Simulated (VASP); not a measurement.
# TlBr in VASP: one cell, several levels of theory

What does VASP give for TlBr built on the rocksalt prototype, under +2.7 % shear in the xy plane, the cell held fixed? Runs: PBE, r2SCAN. The results are then set beside those of the unnamed code for the same cell. This is a trial cell built on a prototype, not taken from a measured structure, and it needn't be the compound's ground state.

The runs shown are made with VASP 6.6.1. PAW datasets, plane waves. Computed, not measured; no magnetism was allowed, and the structure may never have been made.

## (1) Starting point

The cell comes from an earlier relaxation with r2SCAN in another program, then strained, with the atoms relaxed again.

Space group Immm (No. 71), orthorhombic; conventional cell a = 4.661 Å, b = 4.788 Å, c = 6.681 Å, 37.28 Å³ an atom. Near Tl stand 6 Br at 3.34 Å; near Br stand 6 Tl at 3.34 Å.

Structure file:

```cif
data_structure
_symmetry_space_group_name_H-M 'P 1'
_symmetry_Int_Tables_number 1
_cell_length_a 4.7247
_cell_length_b 4.7247
_cell_length_c 4.7880
_cell_angle_alpha 59.556
_cell_angle_beta 59.556
_cell_angle_gamma 59.109
_cell_volume 74.55
loop_
_atom_site_label
_atom_site_type_symbol
_atom_site_fract_x
_atom_site_fract_y
_atom_site_fract_z
_atom_site_occupancy
Tl1 Tl 0.00000 0.00000 0.00000 1
Br1 Br 0.50000 0.50000 0.50000 1
```

## (2) Single point with PBE

INCAR reads:

```
ENCUT = 520.000000
SIGMA = 0.020000
EDIFF = 1.00e-07
GGA = PE
PREC = Accurate
IBRION = -1
ISIF = 2
ISMEAR = -1
NBANDS = 17
NELM = 120
NSW = 0
LASPH = .TRUE.
LCHARG = .FALSE.
LWAVE = .FALSE.
LREAL = .FALSE.
```

KPOINTS reads:

```
KPOINTS created by Atomic Simulation Environment
0
Gamma
6 6 6
0 0 0
```

KPOINTS_OPT reads:

```
special points
8
Reciprocal
0.0000000000 0.0000000000 0.0000000000 1
0.5000000000 0.0000000000 0.5000000000 1
0.6250000000 0.2500000000 0.6250000000 1
0.3750000000 0.3750000000 0.7500000000 1
0.5000000000 0.5000000000 0.5000000000 1
0.5000000000 0.2500000000 0.7500000000 1
0.0000000000 0.0000000000 0.5000000000 1
0.0000000000 0.5000000000 0.0000000000 1
```

POSCAR reads:

```
Tl Br
 1.0000000000000000
     0.0449326942000000    3.3407207577000002    3.3407207577000002
     3.3407207577000002    0.0449326942000000    3.3407207577000002
     3.3856534519000001    3.3856534519000001    0.0000000000000000
 Tl  Br
   1   1
Cartesian
  0.0000000000000000  0.0000000000000000  0.0000000000000000
  3.3856534519000001  3.3856534519000001  3.3407207577000002
```

The run uses the recommended PBE PAW datasets (20 valence electrons a neutral cell).

Run with:

```console
$ mpirun -np 1 vasp_std
```

Standard output, without the iteration lines:

```text
POSCAR found type information on POSCAR TlBr
 POSCAR found :  2 types and       2 ions
 LDA part: xc-table for (Slater+PW92), standard interpolation
 POSCAR, INCAR and KPOINTS ok, starting setup
 FFT: planning ... GRIDC
 FFT: planning ... GRID_SOFT
 FFT: planning ... GRID
 WAVECAR not read
 entering main loop
 Start KPOINTS_OPT (optional k-point list driver)
k-point batch [1-8\8]
```

OSZICAR:

```text
N       E                     dE             d eps       ncg     rms          rms(c)
DAV:   1     0.955765958168E+02    0.95577E+02   -0.94072E+03  1588   0.998E+02
DAV:   2    -0.174737262725E+01   -0.97324E+02   -0.94727E+02  1890   0.211E+02
DAV:   3    -0.583258367175E+01   -0.40852E+01   -0.40733E+01  1802   0.380E+01
DAV:   4    -0.586093474197E+01   -0.28351E-01   -0.28348E-01  2072   0.370E+00
DAV:   5    -0.586121457650E+01   -0.27983E-03   -0.27983E-03  1958   0.357E-01    0.282E+00
DAV:   6    -0.563641587260E+01    0.22480E+00   -0.42462E-01  1711   0.280E+00    0.160E+00
DAV:   7    -0.562329469795E+01    0.13121E-01   -0.13429E-01  1680   0.142E+00    0.809E-01
DAV:   8    -0.562875833077E+01   -0.54636E-02   -0.17478E-02  1724   0.826E-01    0.186E-01
DAV:   9    -0.562850400858E+01    0.25432E-03   -0.29539E-03  1971   0.273E-01    0.610E-02
DAV:  10    -0.562877429103E+01   -0.27028E-03   -0.42831E-04  1680   0.103E-01    0.248E-02
DAV:  11    -0.562879059865E+01   -0.16308E-04   -0.65756E-05  1970   0.481E-02    0.639E-03
DAV:  12    -0.562879566555E+01   -0.50669E-05   -0.10285E-05  1733   0.177E-02    0.220E-03
DAV:  13    -0.562879625325E+01   -0.58770E-06   -0.85712E-07  1891   0.483E-03    0.112E-03
DAV:  14    -0.562879631843E+01   -0.65188E-07   -0.24147E-07  1754   0.204E-03
   1 F= -.56287963E+01 E0= -.56287963E+01  d E =-.464304E-12
       N       E                     dE             ncg
DAV:   1     0.144039876214E+04   -0.40631E+04      280
DAV:   2     0.698449905654E+03   -0.74195E+03      342
DAV:   3     0.668419715406E+03   -0.30030E+02      344
DAV:   4     0.668231082085E+03   -0.18863E+00      384
DAV:   5     0.668228997527E+03   -0.20846E-02      319
DAV:   6     0.668228943904E+03   -0.53622E-04      384
DAV:   7     0.668228942397E+03   -0.15076E-05      331
DAV:   8     0.668228942352E+03   -0.44692E-07      336
```

The lines after F= are the extra pass for the points of KPOINTS_OPT, at fixed density; their E is not a total energy.

Parts of OUTCAR:

```text
k-points           NKPTS =     46   k-points in BZ     NKDIM =     46   number of bands    NBANDS=     17

   NELECT =      20.0000    total number of electrons

   dimension x,y,z NGX =    36 NGY =   36 NGZ =   36
   dimension x,y,z NGXF=    72 NGYF=   72 NGZF=   72

  energy-cutoff  :      520.00
  volume of cell :       74.55
      direct lattice vectors                 reciprocal lattice vectors
     0.044932694  3.340720758  3.340720758    -0.151708784  0.151708784  0.149668301
     3.340720758  0.044932694  3.340720758     0.151708784 -0.151708784  0.149668301
     3.385653452  3.385653452  0.000000000     0.147681978  0.147681978 -0.149668301

 k-points in reciprocal lattice and weights: KPOINTS created by Atomic Simulation Env
   0.00000000  0.00000000  0.00000000       0.005
   0.16666667  0.00000000  0.00000000       0.019
   0.33333333  0.00000000  0.00000000       0.019
   0.50000000  0.00000000  0.00000000       0.009
   0.16666667  0.16666667  0.00000000       0.009
   0.33333333  0.16666667  0.00000000       0.019
   0.50000000  0.16666667  0.00000000       0.019
  -0.33333333  0.16666667  0.00000000       0.019
[... 38 more k-points ...]

 E-fermi :   1.8353

 k-point     1 :       0.0000    0.0000    0.0000
  band No.  band energies     occupation
      1     -12.4465      2.00000
      2      -8.6637      2.00000
      3      -8.6619      2.00000
      4      -8.6598      2.00000
      5      -8.6516      2.00000
      6      -8.6492      2.00000
      7      -2.8432      2.00000
      8      -0.3178      2.00000
      9      -0.2743      2.00000
     10      -0.2272      2.00000
     11       7.5118      0.00000
     12       7.5175      0.00000
     13       7.5387      0.00000
     14       9.3541      0.00000
     15       9.4841      0.00000
     16       9.6328      0.00000
     17      10.0143      0.00000

 k-point     2 :       0.1667    0.0000    0.0000
  band No.  band energies     occupation
      1     -12.4084      2.00000
      2      -8.6632      2.00000
      3      -8.6620      2.00000
      4      -8.6566      2.00000
      5      -8.6547      2.00000
      6      -8.6504      2.00000
      7      -3.1301      2.00000
      8      -0.2786      2.00000
      9      -0.2279      2.00000
     10       0.1442      2.00000
     11       5.9867      0.00000
     12       6.7612      0.00000
     13       6.7925      0.00000
     14       9.2636      0.00000
     15       9.8354      0.00000
     16      10.0251      0.00000
     17      11.6578      0.00000

 k-point     3 :       0.3333    0.0000    0.0000
  band No.  band energies     occupation
      1     -12.3302      2.00000
      2      -8.6783      2.00000
      3      -8.6739      2.00000
      4      -8.6620      2.00000
      5      -8.6387      2.00000
      6      -8.6359      2.00000
      7      -3.5747      2.00000
      8      -0.1924      2.00000
      9      -0.1591      2.00000
     10       0.8727      2.00000
     11       4.2544      0.00000
     12       5.7883      0.00000
     13       5.8411      0.00000
     14       9.5641      0.00000
     15      10.9919      0.00000
     16      11.2066      0.00000
     17      13.1863      0.00000

 k-point     4 :       0.5000    0.0000    0.0000
  band No.  band energies     occupation
      1     -12.2898      2.00000
      2      -8.6866      2.00000
      3      -8.6814      2.00000
      4      -8.6633      2.00000
      5      -8.6305      2.00000
      6      -8.6284      2.00000
      7      -3.7607      2.00000
      8      -0.1448      2.00000
      9      -0.1212      2.00000
     10       1.3107      2.00000
     11       3.4802      0.00000
     12       5.4064      0.00000
     13       5.4686      0.00000
     14      10.2890      0.00000
     15      12.0766      0.00000
     16      12.2963      0.00000
     17      12.6262      0.00000

 k-point     5 :       0.1667    0.1667    0.0000
  band No.  band energies     occupation
      1     -12.4012      2.00000
      2      -8.6693      2.00000
      3      -8.6570      2.00000
      4      -8.6530      2.00000
      5      -8.6501      2.00000
      6      -8.6474      2.00000
      7      -3.1290      2.00000
      8      -0.4489      2.00000
      9      -0.3476      2.00000
     10       0.3460      2.00000
     11       5.4383      0.00000
     12       7.1348      0.00000
     13       7.1879      0.00000
     14       8.4817      0.00000
     15      10.7010      0.00000
     16      10.8465      0.00000
     17      10.9432      0.00000

 k-point     6 :       0.3333    0.1667    0.0000
  band No.  band energies     occupation
      1     -12.3456      2.00000
      2      -8.6657      2.00000
      3      -8.6582      2.00000
      4      -8.6570      2.00000
      5      -8.6422      2.00000
      6      -8.6329      2.00000
      7      -3.3636      2.00000
      8      -0.4834      2.00000
      9      -0.3763      2.00000
     10       0.5284      2.00000
     11       4.7422      0.00000
     12       6.2858      0.00000
     13       6.5698      0.00000
     14       8.7474      0.00000
     15      11.2338      0.00000
     16      11.7163      0.00000
     17      12.7056      0.00000

 k-point     7 :       0.5000    0.1667    0.0000
  band No.  band energies     occupation
      1     -12.2963      2.00000
      2      -8.6732      2.00000
      3      -8.6598      2.00000
      4      -8.6564      2.00000
      5      -8.6295      2.00000
      6      -8.6265      2.00000
      7      -3.5617      2.00000
      8      -0.5132      2.00000
      9      -0.3479      2.00000
     10       0.7268      2.00000
     11       4.2449      0.00000
     12       5.8510      0.00000
     13       5.8617      0.00000
     14       9.8200      0.00000
     15      11.6914      0.00000
     16      12.5110      0.00000
     17      12.5821      0.00000

[... the tables of k-points 8 to 46 left out ...]

  Total        0.3310644      0.3310644      0.3298112     -0.0404513     -0.0000000     -0.0000000
  in kB        7.1146097      7.1146097      7.0876779     -0.8693034     -0.0000000     -0.0000000
  external PRESSURE =       7.1056325 kB  Pullay stress =       0.0000000 kB

 POSITION                                       TOTAL-FORCE (eV/Angst)
 -----------------------------------------------------------------------------------
      0.00000      0.00000      0.00000        -0.000000      0.000000     -0.000000
      3.38565      3.38565      3.34072         0.000000     -0.000000      0.000000
 -----------------------------------------------------------------------------------
    total drift:                                0.000000      0.000000      0.000000

  FREE ENERGIE OF THE ION-ELECTRON SYSTEM (eV)
  ---------------------------------------------------
  free  energy   TOTEN  =        -5.6287963184 eV

  energy  without entropy=       -5.6287963184  energy(sigma->0) =       -5.62879632
```

Hardware: 1 MPI rank of Intel Xeon Platinum 8488C, shared host.

The levels at the points of KPOINTS_OPT are read from vasprun.xml.

Levels at the named points, in eV from the top of band v (v: the last filled band by count, c: the next):

```tsv
point	v−1	v	c	c+1
Γ	-1.63	-1.59	6.15	6.16
X	-2.15	-2.15	5.17	5.87
U	-1.91	-1.36	4.12	5.01
K	-1.86	-1.36	4.17	5.04
L	-1.45	0.00	2.18	4.16
W	-2.58	-0.86	3.87	5.03
```

PBE gives an indirect gap of 2.12 eV, from L to (0.00, 0.50, 0.00); the least direct gap is 2.17 eV. The pressure is 0.71 GPa; the forces vanish within 0.01 eV/Å.

[end of part 1 of 2]

Wall time of the runs with 2 atoms in the input: PBE single point, 68 s; r2SCAN single point, 2.8 min. They ran on one MPI rank of Intel Xeon Platinum 8488C. Each time covers all that its run computed. The machines were shared with other jobs.
